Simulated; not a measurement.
**SnF₄**

The computed numbers are results of PBE, scalar-relativistic (no spin polarisation) in a plane-wave PAW code at 420 eV, 10×10×10 k-mesh, Gaussian smearing of 0.05 eV; PAW files: the program's generated set soft_2.

```xyz
5
Lattice="-2.0804 2.0804 4.3803 2.0804 -2.0804 4.3803 2.0804 2.0804 -4.3803" Properties=species:S:1:pos:R:3 pbc="T T T"
Sn    0.0000    0.0000    0.0000
F     0.0000    2.0804    0.0000
F     2.0804    0.0000    0.0000
F     0.0000    0.0000    1.8988
F     0.0000    0.0000    6.8619
```

The Crystallography Open Database holds a cell of this formula and space group, from which this one stands far in volume, proportions or bonds. The database's entry of this formula in the relaxed cell's space group, I4/mmm, has axes of 4.050 × 4.050 × 7.930 Å and 13.01 Å³/atom (1962), the relaxed one 4.161 × 4.161 × 8.761 Å and 15.17.

The cell above was scaled in volume, and shape and atoms were relaxed at each volume within its symmetry. Energies are counted from the cell above.

Cell and atoms are those of this level's equilibrium.

```tsv
V (Å³/atom)	ΔE (meV/atom)	P (GPa)	gap on the mesh (eV)
14.33	?	?	?
14.56	1.0	0.54	3.23
14.86	0.3	0.26	3.24
15.17	0.0	0.01	3.25
15.47	0.1	-0.16	3.27
15.77	0.4	-0.26	3.30
16.23	1.1	-0.31	3.34
16.68	2.0	-0.35	3.38
```

(1) Fill in the withheld row.

(2) Can a bulk modulus be trusted from these points?

Answers:

(1) ΔE (meV/atom): 1.9, P (GPa): 0.82, gap on the mesh (eV): 3.22.

(2) No. The energies are smooth (scatter 0.01 meV/atom), but the fit's B0′ of 15.8 is out of the usual range: the curve is too flat or too lopsided over this range, as for soft or weakly bound crystals, and a third-order form can't fix it.

The fit puts its minimum at 15.24 Å³/atom, 0.5 % over the cell above, so zero pressure fixes the volume only loosely here.

Kohn–Sham gaps of semilocal functionals lie under measured ones, often by a third or more. The structure is built of weakly bound layers, and this functional has no dispersion term, so their spacing and all that hangs on it (volume, the soft elastic constants, low modes, dielectric constants) are poorly given.

Wall times with 5 atoms in the input, where recorded: PBE fixed-volume relaxation (7 runs), 6.9 to 14 s each; PBE single point, 14 s. They ran on 4 threads of Intel Xeon 6975P-C (Granite Rapids). Launch command: `dft run input.yaml --threads 4 --pin off --max-ram 7168MiB --backend cpu --events-out ev --progress --plain --runs-dir out`. Each time covers all that its run computed. The hosts were shared with other jobs. The program was a development build.
